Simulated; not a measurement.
Equation of state of rubidium, bcc

All numbers below come from DFT, PBE, plane waves (420 eV) with PAW, scalar-relativistic.

The cell is scaled uniformly from the relaxed one, with fractional coordinates and shape fixed. Energies are extrapolated to zero smearing, pressures are those at the given smearing. Magnetic state: spin not included.

| V (Å³/atom) | E − E₀ (meV/atom) | P (GPa) |
| --- | --- | --- |
| 80.282 | 13.3 | 0.45 |
| 83.931 | 5.4 | 0.27 |
| 87.580 | 1.2 | 0.12 |
| 91.229 | 0.0 | 0.00 |
| 94.879 | 1.4 | -0.10 |
| 98.528 | 4.8 | -0.18 |
| 102.177 | 10.0 | -0.25 |

Q: Fit a third-order Birch-Murnaghan equation.

A: V₀ = 90.98 Å³/atom, B₀ = 2.8 GPa, B₀′ = 3.8.

Timing: 7 timed runs behind this (PBE equation of state) took 3.3 to 5.7 s of wall time each (median 4.2 s), on one thread (processor not recorded). The program was a development build.
